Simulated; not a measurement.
## Quasiparticle levels of ZrO$_{2}$ (Fm-3m)

The calculation used G0W0@PBE, plasmon-pole screening, soft PAW set, first generation.

Input:

```json
{
 "crystal": {"lattice": [[0.0, 2.535684917335, 2.535684917335], [2.535684917335, 0.0, 2.535684917335], [2.535684917335, 2.535684917335, 0.0]], "atoms": [{"symbol": "Zr", "position": [0, 0, 0]}, {"symbol": "O", "position": [0.25, 0.25, 0.25]}, {"symbol": "O", "position": [0.75, 0.75, 0.75]}]},
 "kpoints": {"mp_grid": {"grid": [8, 8, 8], "shift": [0, 0, 0]}},
 "hamiltonian": {"xc": "pbe", "pseudopotentials": {"kind": "paw"}},
 "scf": {"occupations": {"method": "fixed"}, "convergence": {"dr2_threshold": "1e-9 eV"}, "lower_state_search": "off"},
 "output": {"forces": false, "stress": false},
 "gw": {"n_empty_bands": 152, "ecut_chi": 113.3, "qp_bands": ["v1", "c1"], "qp_kpoints": [[0, 0, 0], [0, 0.5, 0.5], [0, 0, 0.5]], "ecutfock_ratio": 2}
}
```

The input is rewritten from the run's settings (development build, wave cutoff 420 eV).

Levels count from the highest filled Kohn-Sham level listed; ε_QP = ε_KS + Z(Σ − Vxc). VB is the top filled band, CB the lowest empty one. The wave cutoff came out at 420 eV.

| k | band | ε_KS (eV) | Σx − Vxc (eV) | Σc (eV) | Z | ε_QP (eV) |
| --- | --- | --- | --- | --- | --- | --- |
| Γ | VB | -0.54 | -5.04 | 4.45 | 0.79 | -1.00 |
| Γ | CB | 3.39 | 6.42 | -5.32 | 0.83 | 4.31 |
| L | VB | -1.65 | -5.41 | 4.63 | 0.79 | -2.26 |
| L | CB | 4.04 | 6.70 | -5.46 | 0.83 | 5.07 |
| X | VB | 0.00 | -4.89 | 4.44 | 0.79 | -0.36 |
| X | CB | 3.84 | 5.85 | -4.78 | 0.83 | 4.73 |

The gap (from X to Γ) opens from 3.39 eV to 4.67 eV.

Electronic (ion-clamped) dielectric constant on this mesh, from the head of the inverse dielectric matrix: 5.6.

Soft PAW datasets can miss an all-electron G0W0 gap by more than 5 %. Spin-orbit coupling is left out. Band sums or response are cut, so the gap isn't at its basis limit. The gap is read among the points solved; the crystal's band edges can lie elsewhere.
